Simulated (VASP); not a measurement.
# LaH2 in VASP: notebook, part 2 of 2

VASP 6.6.1.

## Step 4: Single point, PBE

INCAR

```
SYSTEM = LaH2
PREC = Accurate
ENCUT = 520
EDIFF = 1E-6
ISMEAR = -1
SIGMA = 0.05
LREAL = .FALSE.
LASPH = .TRUE.
NELM = 100
ALGO = Normal
ISIF = 2
LWAVE = .FALSE.
LCHARG = .FALSE.
GGA = PE
NBANDS = 38
```

KPOINTS

```
regular mesh
0
G
  4 4 1
  0 0 0
```

POSCAR

```
LaH2
1.0
    3.8439780000      0.0000000000      0.0000000000
    1.8960440000      3.3417000000      0.0000000000
    0.0000000000      0.0000000000     21.0146590000
La H
4 8
Direct
    0.1398766349      0.1683206153      0.0791109197
    0.5419648243      0.4913858216      0.2310239724
    0.8153806282      0.8148454380      0.3781743496
    0.1456447748      0.2294074872      0.5294463736
    0.4744465476      0.5277445612      0.1170787972
    0.8783925672      0.8400703235      0.2701143045
    0.1498390642      0.1417841219      0.4206013050
    0.4536116820      0.5823697519      0.5650782627
    0.8522899508      0.7966361433      0.0293672622
    0.2093237905      0.1291995092      0.1876421597
    0.4782616760      0.5011485172      0.3438124787
    0.8247790418      0.8818041715      0.4932595861
```

Potentials or basis: VASP PAW PBE potentials, release 64 (La, H).

On the command line:

```console
$ cat potpaw_PBE.64/La/POTCAR potpaw_PBE.64/H/POTCAR > POTCAR
$ mpirun -np 1 vasp_std > vasp.out
```

OUTCAR:

```text
SYSTEM = LaH2
   PREC = Accurate
   ENCUT = 520
   EDIFF = 1E-6
   ISMEAR = -1
   LREAL = .FALSE.
   LASPH = .TRUE.
   NELM = 100
   ISIF = 2
   GGA = PE

 ion  position               nearest neighbor table
   1  0.140  0.168  0.079-   5 2.29
   2  0.542  0.491  0.231-   3 3.67
   3  0.815  0.815  0.378-  11 2.28   2 3.67
   4  0.146  0.229  0.529-
   5  0.474  0.528  0.117-   1 2.29
   6  0.878  0.840  0.270-
   7  0.150  0.142  0.421-
   8  0.454  0.582  0.565-
   9  0.852  0.797  0.029-
  10  0.209  0.129  0.188-
  11  0.478  0.501  0.344-   3 2.28
  12  0.825  0.882  0.493-

  LATTYP: Found a simple monoclinic cell.
 ALAT       =     3.8421272415
 B/A-ratio  =     5.4695374929
 C/A-ratio  =     1.0004817015
 COS(beta)  =    -0.4934880812

  Lattice vectors:

 A1 = (   1.8960440000,   3.3417000000,   0.0000000000)
 A2 = (   0.0000000000,   0.0000000000, -21.0146590000)
 A3 = (  -3.8439780000,   0.0000000000,   0.0000000000)

Analysis of symmetry for initial positions (statically):
=====================================================================
 Subroutine PRICEL returns:
 Original cell was already a primitive cell.

 Routine SETGRP: Setting up the symmetry group for a
 simple monoclinic supercell.

 Subroutine GETGRP returns: Found  1 space group operations
 (whereof  1 operations were pure point group operations)
 out of a pool of  4 trial point group operations.

The static configuration has the point symmetry C_1 .

Analysis of symmetry for dynamics (positions and initial velocities):
=====================================================================
 Subroutine PRICEL returns:
 Original cell was already a primitive cell.

 Routine SETGRP: Setting up the symmetry group for a
 simple monoclinic supercell.

 Subroutine GETGRP returns: Found  1 space group operations
 (whereof  1 operations were pure point group operations)
 out of a pool of  4 trial point group operations.

The dynamic configuration has the point symmetry C_1 .

 Subroutine INISYM returns: Found  1 space group operations
 (whereof  1 operations are pure point group operations),
 and found     1 'primitive' translations

----------------------------------------------------------------------------------------

                                     Primitive cell

  volume of cell :     269.9421

  direct lattice vectors                    reciprocal lattice vectors
     3.843978000  0.000000000  0.000000000     0.260147170 -0.147604657  0.000000000
     1.896044000  3.341700000  0.000000000     0.000000000  0.299248885  0.000000000
     0.000000000  0.000000000 21.014659000     0.000000000  0.000000000  0.047585830

  length of vectors
     3.843978000  3.842127242 21.014659000     0.299104806  0.299248885  0.047585830

[... 60 lines left out ...]
  0.000000  0.250000  0.000000      2.000000
  0.250000  0.250000  0.000000      2.000000
  0.500000  0.250000  0.000000      2.000000
 -0.250000  0.250000  0.000000      2.000000
  0.000000  0.500000  0.000000      1.000000
  0.250000  0.500000  0.000000      2.000000
  0.500000  0.500000  0.000000      1.000000
   k-points           NKPTS =     10   k-points in BZ     NKDIM =     10   number of bands    NBANDS=     38
   number of dos      NEDOS =    301   number of ions     NIONS =     12
   total plane-waves  NPLWV = 144000
   dimension x,y,z NGX =    30 NGY =   30 NGZ =  160
   dimension x,y,z NGXF=    60 NGYF=   60 NGZF=  320
   ions per type =               4   8
   NGX,Y,Z   is equivalent  to a cutoff of  12.97, 12.98, 12.66 a.u.
   NGXF,Y,Z  is equivalent  to a cutoff of  25.95, 25.96, 25.32 a.u.
 SYSTEM =  LaH2
   PREC   = accura    normal or accurate (medium, high low for compatibility)
   ISTART =      0    job   : 0-new  1-cont  2-samecut
   ICHARG =      2    charge: 1-file 2-atom 10-const
   ISPIN  =      1    spin polarized calculation?
   LNONCOLLINEAR =      F non collinear calculations
   LSORBIT =      F    spin-orbit coupling
   LASPH  =      T    aspherical Exc in radial PAW
   ENCUT  =  520.0 eV  38.22 Ry    6.18 a.u.   7.15  7.14 39.07*2*pi/ulx,y,z
   NELM   =    100;   NELMIN=  2; NELMDL= -5     # of ELM steps
   EDIFF  = 0.1E-05   stopping-criterion for ELM
   LREAL  =      F    real-space projection
   EDIFFG = 0.1E-04   stopping-criterion for IOM
   NSW    =      0    number of steps for IOM
   IBRION =     -1    ionic relax: 0-MD 1-quasi-New 2-CG
   NFREE  =      0    steps in history (QN), initial steepest desc. (CG)
   ISIF   =      2    stress and relaxation
   ISYM   =      2    0-nonsym 1-usesym 2-fastsym
   POTIM  = 0.5000    time-step for ionic-motion
   TEBEG  =    0.0;   TEEND  =   0.0 temperature during run
   PSTRESS=    0.0 pullay stress
   NELECT =      52.0000    total number of electrons
   NUPDOWN=      -1.0000    fix difference up-down
   EMIN   =  10.00;   EMAX   =-10.00  energy-range for DOS
   EFERMI =   0.00;   METHOD = LEGACY
   ISMEAR =    -1;   SIGMA  =   0.05  broadening in eV -4-tet -1-fermi 0-gaus
   EFERMI_NEDOS =   21; number of points for ismear=-14 and -15
   IALGO  =     38    algorithm
   IMIX   =      4    mixing-type and parameters
     AMIX     =   0.40;   BMIX     =  1.00
     AMIX_MAG =   1.60;   BMIX_MAG =  1.00
  volume/ion in A,a.u.               =      22.50       151.80
  Fermi-wavevector in a.u.,A,eV,Ry     =   0.945480  1.786698 12.162691  0.893933
  Thomas-Fermi vector in A             =   2.073386
   LORBIT       =      0    0 simple, 1 ext, 2 COOP (PROOUT), +10 PAW based schemes
   GGA     = PE    functional components
   LHFCALC =     F    Hartree Fock is set to
   AEXX    =    0.0000 exact exchange contribution
   IVDW    =     0    specifies the selected vdW correction
   LEPSILON=     F    determine dielectric tensor
   LRPA    =     F    only Hartree local field effects (RPA)
 non-spin polarized calculation
  energy-cutoff  :      520.00
  volume of cell :      269.94
 maximum number of plane-waves:      7316
 NGX is ok and might be reduce to    30
   NGX = 15   NGY = 15   NGZ = 79

 number of electron      51.9999999 magnetization

 Free energy of the ion-electron system (eV)
  ---------------------------------------------------
  ext. energy  EPLUGINS =         0.00000000
  ---------------------------------------------------
  free energy    TOTEN  =       -52.61675034 eV

  energy without entropy =      -52.57739552  energy(sigma->0) =      -52.59707293

 E-fermi :   3.4243     XC(G=0):  -6.6167

 val. band max:        3.3822446340   @ k =  -0.2500   0.2500   0.0000
 cond. band min:       3.4483687141   @ k =   0.2500   0.2500   0.0000
 fundamental gap:      0.0661240800
 Fermi energy:         3.4243191698

 k-point     1 :       0.0000    0.0000    0.0000
  band No.  band energies     occupation
      1     -29.4918      2.00000
      2     -29.3852      2.00000
      3     -29.0222      2.00000
      4     -28.9053      2.00000
      5     -13.6282      2.00000
      6     -13.4611      2.00000
[... 399 lines left out ...]
     37       5.4089      0.00000
     38       5.4748      0.00000

------------------------ aborting loop because EDIFF is reached ----------------------------------------

  FORCE on cell =-STRESS in cart. coord.  units (eV):
  Direction    XX          YY          ZZ          XY          YZ          ZX
  --------------------------------------------------------------------------------------
  -------------------------------------------------------------------------------------
  Total        5.7935886      8.1311997      3.7751884      0.6426524     -1.4837201      0.1196513
  in kB       34.3864651     48.2607996     22.4067314      3.8143104     -8.8062670      0.7101619
  external PRESSURE =      35.0179987 kB  Pullay stress =       0.0000000 kB

 VOLUME and BASIS-vectors are now :
 -----------------------------------------------------------------------------
  energy-cutoff  :      520.00
  volume of cell :      269.94
      direct lattice vectors                 reciprocal lattice vectors
     3.843978000  0.000000000  0.000000000     0.260147170 -0.147604657  0.000000000
     1.896044000  3.341700000  0.000000000     0.000000000  0.299248885  0.000000000
     0.000000000  0.000000000 21.014659000     0.000000000  0.000000000  0.047585830

 POSITION                                       TOTAL-FORCE (eV/Angst)
 -----------------------------------------------------------------------------------
      0.85683      0.56248      1.66249         0.366019     -0.111854     -0.255246
      3.01499      1.64206      4.85489        -0.218429     -0.033572     -0.260333
      4.67929      2.72297      7.94720         0.244596      0.296117      0.580648
      0.99482      0.76661     11.12613        -0.164936     -0.125049     -0.118193
      2.82439      1.76356      2.46037        -0.031132     -0.375250     -0.063553
      4.96933      2.80726      5.67636        -0.155485     -0.195403     -0.224436
      0.84481      0.47380      8.83879         0.139276      0.203675      0.052892
      2.84787      1.94610     11.87493         0.234273     -0.261972      0.351513
      4.78664      2.66212      0.61714        -0.169179      0.370759      0.060988
      1.04960      0.43175      3.94324         0.034152      0.345072      0.020232
      2.78863      1.67469      7.22510        -0.086016     -0.261866     -0.136409
      4.84237      2.94672     10.36568        -0.193140      0.149343     -0.008104
 -----------------------------------------------------------------------------------
    total drift:                               -0.001061     -0.000473     -0.000639

  FREE ENERGIE OF THE ION-ELECTRON SYSTEM (eV)
  ---------------------------------------------------
  free  energy   TOTEN  =       -52.6167503351 eV

  energy  without entropy=      -52.5773955187  energy(sigma->0) =      -52.59707293
```

Wall time 3.5 min (1 thread of Intel Xeon 6975P-C (Granite Rapids), shared host); peak memory 0.38 GiB.

Results:

```yaml
Free_energy: -52.6168 eV
Largest_force: 0.696 eV/Å
Band_gap_on_the_k_mesh: none (metal or under the smearing width)
```

Forces on the atoms (eV/Å):
```
La   0.366 -0.112 -0.255
La  -0.218 -0.034 -0.260
La   0.245  0.296  0.581
La  -0.165 -0.125 -0.118
H   -0.031 -0.375 -0.064
H   -0.155 -0.195 -0.224
H    0.139  0.204  0.053
H    0.234 -0.262  0.352
H   -0.169  0.371  0.061
H    0.034  0.345  0.020
H   -0.086 -0.262 -0.136
H   -0.193  0.149 -0.008
```

Caveat: the k mesh is coarse (spacing up to 0.47 Å⁻¹), so the values aren't converged. The run has no spin-orbit coupling, so splittings on La are missing.
